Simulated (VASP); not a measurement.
## VASP 6.6.1 run: TlBr

INCAR

```
IVDW = 10
SIGMA = 0.02
ENCUT = 520
GGA = RP
LCHARG = .FALSE.
LWAVE = .FALSE.
LASPH = .TRUE.
ISIF = 2
EDIFF = 1E-7
NSW = 0
NELM = 96
LREAL = .FALSE.
PREC = Accurate
IBRION = -1
NBANDS = 17
ISMEAR = -1
```

KPOINTS

```
KPOINTS created by Atomic Simulation Environment
0
Gamma
6 6 6
0 0 0
```

POSCAR

```
Tl Br
 1.0000000000000000
    -0.0000000000000000    3.3407209143766226    3.3407209143766226
     3.3407209143766226   -0.0000000000000000    3.3407209143766226
     3.3407209143766226    3.3407209143766226   -0.0000000000000000
 Tl  Br
   1   1
Cartesian
 -0.0000000000000000 -0.0000000000000000 -0.0000000000000000
  3.3407209143766226  3.3407209143766226  3.3407209143766226
```

The recommended PBE PAW datasets give the neutral cell 20 valence electrons.

Command

```
mpirun -np 1 vasp_std
```

How does this run end, and what does it give?

VASP stopped before the first electronic step.

Standard output (part)

```
POSCAR found type information on POSCAR TlBr
 POSCAR found :  2 types and       2 ions
|     EEEEEEE  RRRRRR   RRRRRR   OOOOOOO  RRRRRR      ###     ###     ###     |
|     E        R     R  R     R  O     O  R     R     ###     ###     ###     |
|     E        R     R  R     R  O     O  R     R     ###     ###     ###     |
|     EEEEE    RRRRRR   RRRRRR   O     O  RRRRRR       #       #       #      |
|     E        R    R   R    R   O     O  R    R      ###     ###     ###     |
|     EEEEEEE  R     R  R     R  OOOOOOO  R     R     ###     ###     ###     |
|     vdw_forces_G: ERROR unsupported xc-functional:                          |
|      please define parameter VDW_S6 for this functional                     |
|       ---->  I REFUSE TO CONTINUE WITH THIS SICK JOB ... BYE!!! <----       |
```

Time and hardware: the VASP run behind this (2 atoms in its input) lasted 0.9 s of wall time on one MPI rank of Intel Xeon Platinum 8488C. The host was shared with other jobs.
